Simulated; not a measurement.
## K, A15: geometry optimisation

The calculation used an electronic-structure code, DFT, LDA (PW92), plane waves (420 eV) with PAW, scalar-relativistic. The PAW files were generated under PBE, with cores re-solved for the functional.

k-point mesh 3×3×3, Fermi-Dirac smearing 0.1 eV, no spin polarisation. Cell and atoms relax.

Starting structure:

```yaml
crystal:
  lattice:
    - [8.2941704965, 0.0, 0.0]
    - [0.0, 8.2941704965, 0.0]
    - [0.0, 0.0, 8.2941704965]
  atoms:
    - { symbol: K, position: [0.0, 0.0, 0.0] }
    - { symbol: K, position: [0.5, 0.5, 0.5] }
    - { symbol: K, position: [0.25, 0.0, 0.5] }
    - { symbol: K, position: [0.75, 0.0, 0.5] }
    - { symbol: K, position: [0.5, 0.25, 0.0] }
    - { symbol: K, position: [0.5, 0.75, 0.0] }
    - { symbol: K, position: [0.0, 0.5, 0.25] }
    - { symbol: K, position: [0.0, 0.5, 0.75] }
hamiltonian:
  xc: lda
  pseudopotentials:
    kind: paw
    paw:
      K: "pseudopotentials/K.paw"
basis:
  ecutwfc: 420
  fft_grid_basis: typed
kpoints:
  mp_grid: { grid: [3, 3, 3], shift: [0, 0, 0] }
magnetization:
  spin_polarized: false
scf:
  occupations: { method: fermi_dirac, width: 0.1 }
relax:
  max_steps: 60
  f_tol: 0.01
  cell: {}
```

Problem. What cell does the relaxation end in?

Solution. Pm-3n with a = 8.047 Å; 65.14 Å³ per atom against 71.32 at the start (-8.7 %).

Problem. How much energy does the relaxation gain?

Solution. 6.9 meV per atom.

The run behind this (8 atoms in its input) took 26 s of wall time on 2 threads (processor not recorded). The program was a development build.
